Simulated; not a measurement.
**⁹¹Zr nuclear quadrupole resonance in ZrO2**

Cell: a measured structure from the Crystallography Open Database (COD), its atoms then relaxed with PBE in this cell.

```cif
data_ZrO2
_symmetry_space_group_name_H-M 'P2_1/c'
_symmetry_Int_Tables_number 14
_cell_length_a 5.0590
_cell_length_b 5.2097
_cell_length_c 5.1763
_cell_angle_alpha 90.000
_cell_angle_beta 98.276
_cell_angle_gamma 90.000
loop_
_atom_site_label
_atom_site_type_symbol
_atom_site_symmetry_multiplicity
_atom_site_Wyckoff_symbol
_atom_site_fract_x
_atom_site_fract_y
_atom_site_fract_z
Zr Zr 4 e 0.2768 0.0398 0.2111
O5 O 4 e 0.0854 0.3647 0.3166
O9 O 4 e 0.4449 0.7606 0.4859
```

One atom of each set is listed.

Method: Kohn–Sham DFT, r2SCAN, plane waves and PAW (field gradients read without the response of the frozen cores, which leaves them typically 4 to 6 % off), scalar-relativistic, 500 eV cutoff, Γ-centred 4×4×4 k-points, Fermi–Dirac smearing 0.02 eV.

⁹¹Zr: I = 5/2, Q = -176.0 mb (year-2017 value). Static lattice, zero field.

Question: Predict the zero-field ⁹¹Zr lines of each site.

Answer: For I = 5/2 and η = 0 the lines are 3|C_Q|/20 and twice that; η pulls their ratio below 2.

| site | atoms | V_zz (10²¹ V/m²) | C_Q (MHz) | η | line frequencies (MHz) |
| --- | --- | --- | --- | --- | --- |
| Zr | 4 | 7.42 | -31.6 | 0.32 | 5.25, 9.28 |

At this cell the r2SCAN pressure is 7 GPa, so with r2SCAN the cell would grow if it were relaxed. Without spin–orbit coupling (the program notes it for Zr) the gradients can shift by some per cent, and by up to a factor of two, as the program warns.

The run behind this (12 atoms in its input) needed 25 s on one thread of Intel Xeon Platinum 8488C (Sapphire Rapids), with a peak memory of 0.82 GiB. Launch command: `dft run input.yaml --threads 1 --pin off --max-ram 3072MiB --backend cpu --events-out ev --progress --plain --runs-dir out`. The host was shared, and the program was a development build.
